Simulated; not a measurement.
## In started on a Zn site and In started on a Zn site, 4.55 Å apart on the ideal sites in wurtzite ZnO, 96 atoms, charge 0

All numbers come from an electronic-structure code (PAW, plane waves, no spin–orbit coupling) at the single k point (¼, ¼, ¼) without its symmetry partners. The atoms were relaxed with PBEsol in a fixed cell; other functionals are single points on those atoms unless said otherwise. The valence top and gap of the host come from its small cell on a dense mesh, with the band extrema sought between the mesh points, lined up by the mean potential, PBEsol gap 0.70 eV, r²SCAN gap 1.24 eV.

Cell: a = 9.690 Å, b = 11.189 Å, c = 10.429 Å, α = 90.00°, β = 90.00°, γ = 90.00°.

Nearest atoms after relaxation, from the placed atom (for vacancies from the middle of the vacant sites): O at 2.07 Å, O at 2.07 Å, O at 2.07 Å, O at 2.08 Å, O at 3.17 Å, Zn at 3.26 Å, Zn at 3.26 Å, Zn at 3.26 Å.

Chemical potentials μ are those of reference phases of the elements at zero temperature by the same functional (the usual solids, diamond for C, grey Sn, and the molecules H2, N2, O2, F2, Cl2, Br2 and S8).

```csv
functional,E(defect) − E(host) − Σ nμ + q·E_VBM (eV),monopole (eV),alignment (eV),formation energy at E_F = VBM (eV),moment (μB),"wall time, shared host"
PBEsol,1.24,0.00,0.00,1.24,0 (no spin),4.8 s on NVIDIA GB200 (relaxation)
r²SCAN,1.75,0.00,0.00,1.75,0 (no spin),4.7 s on NVIDIA GB200
```

r²SCAN one-electron levels near the gap (the ten most localised at most), from the host's valence top:

```tsv
level (eV)	spin	filling	atoms sharing it	element of the atom with most weight
-0.17	both	2.00	70.6	spread
-0.09	both	2.00	69.8	spread
```

All elements are taken at their own reference at once; growth conditions shift these energies, within the limits that competing phases set.

One k point and a cell of this size can leave errors of several tenths of an eV in such numbers.
